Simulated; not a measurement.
All numbers below come from DFT PBE, scalar-relativistic, plane waves, PAW. All cells share a 420 eV cutoff and Γ-centred k meshes spaced about 0.3 Å⁻¹ or finer (0.25 for metals, 2π included). These runs have no spin polarisation.

These are static total energies at zero pressure.

Two relaxed structures of CuGe3Sb2I:

A.

```
Cu Ge Sb I
1.0
     4.19863    0.00000    0.00000
    -2.09931    3.63612    0.00000
     0.00000    0.00000   12.71989
Cu Ge Sb I
1 3 2 1
Direct
  0.00000 0.00000 0.00000
  0.33333 0.66667 0.15517
  0.33333 0.66667 0.84483
  0.66667 0.33333 0.00000
  0.66667 0.33333 0.26451
  0.66667 0.33333 0.73549
  0.66667 0.33333 0.50000
```

B.

```
Cu Ge Sb I
1.0
     3.83830    0.00000    0.00000
     0.00000    3.83830    0.00000
     0.00000    0.00000   12.47772
Cu Ge Sb I
1 3 2 1
Cartesian
  0.0000 0.0000 6.2389
  0.0000 0.0000 3.8649
  0.0000 0.0000 8.6128
  1.9191 1.9191 6.2389
  1.9191 1.9191 9.4780
  1.9191 1.9191 2.9997
  1.9191 1.9191 0.0000
```

Task: Which would you expect to be lower, and how large is the difference?

Result: B is lower, by 10 meV/atom. A has space group P-6m2 (No. 187), 27.7 Å³/atom and no gap on its mesh; B has space group P4/mmm (No. 123), 26.3 Å³/atom and no gap. The shortest distance is 2.42 Å (Cu–Ge) in A and 2.37 Å (Cu–Ge) in B. The denser one is the lower, and pressure would at first widen the difference. Even the lower one lies +0.19 eV/atom against the reference forms of the elements (uncorrected), so neither is stable at this level. In A, around Cu lie 3 Ge at 2.42 Å and 6 Ge at 3.13 Å; Ge on a site of symmetry 3m is surrounded by 3 Sb at 2.79 Å, 3 Cu at 3.13 Å and 3 Ge at 3.13 Å; Sb has 3 Ge at 2.79 Å, 1 I at 3.00 Å and 1 Ge at 3.36 Å; I is surrounded by 2 Sb at 3.00 Å; 1 more site not described. In B, around Cu lie 2 Ge at 2.37 Å and 4 Ge at 2.71 Å; Ge on a site of symmetry 4mm has 1 Cu at 2.37 Å and 4 Sb at 2.85 Å; Sb has 4 Ge at 2.85 Å, 1 I at 3.00 Å and 1 Ge at 3.24 Å; around I lie 2 Sb at 3.00 Å; 1 more site not described. Both come from trial cells of a structure search, whose lowest cell (Pmm2, 25.9 Å³/atom) lies 35 meV/atom below the lower of the two.

The k mesh leaves some 4 meV/atom of noise in the energy of each metallic cell. Spin–orbit coupling, which can matter for I and Sb, is left out. No Hubbard U is applied to the 3d shell of Cu. Trial moments fell under 0.15 μB along the way in P-6m2 and P4/mmm; another start might hold them. Cells relaxed within their symmetry can be saddle points. Some candidate types were left out of the draw beforehand, so a known form may be missing.

Run times: 5 of the runs behind this (PBE cell relaxation; inputs of 7 atoms) took 2.5 to 5.9 min of wall time each (median 4.5 min), on 1 to 4 threads of Intel Xeon Platinum 8259CL (Skylake/Cascade Lake). Launch command of the longest: `dft run input.yaml --threads 1 --pin off --max-ram 2560MiB --backend cpu --events-out ev --progress --plain --runs-dir out`. The hosts were shared, so the times are rough. The program was a development build.
